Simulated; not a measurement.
## Rb, diamond: geometry optimisation

The calculation used an electronic-structure code, DFT, RPBE, plane waves (420 eV) with PAW, scalar-relativistic. The PAW files were generated under PBE, with cores re-solved for the functional.

k-point mesh 6×6×6, Fermi-Dirac smearing 0.1 eV, no spin polarisation. Cell and atoms relax.

Starting structure:

```
Rb
1.0
     0.00000    4.89919    4.89919
     4.89919    0.00000    4.89919
     4.89919    4.89919    0.00000
Rb
2
Cartesian
  1.2248 1.2248 1.2248
  8.5736 8.5736 8.5736
```

The pressure at the start is 0.4 GPa. By how much does the volume change?

From 117.59 to 158.85 Å³ per atom, 35.1 %. The final cell has a = 10.832 Å.

How much energy does the relaxation gain?

39.7 meV per atom.

Timing: the RPBE relaxation behind this (2 atoms in its input) took 7.5 s of wall time on 2 threads (processor not recorded). The program was a development build.
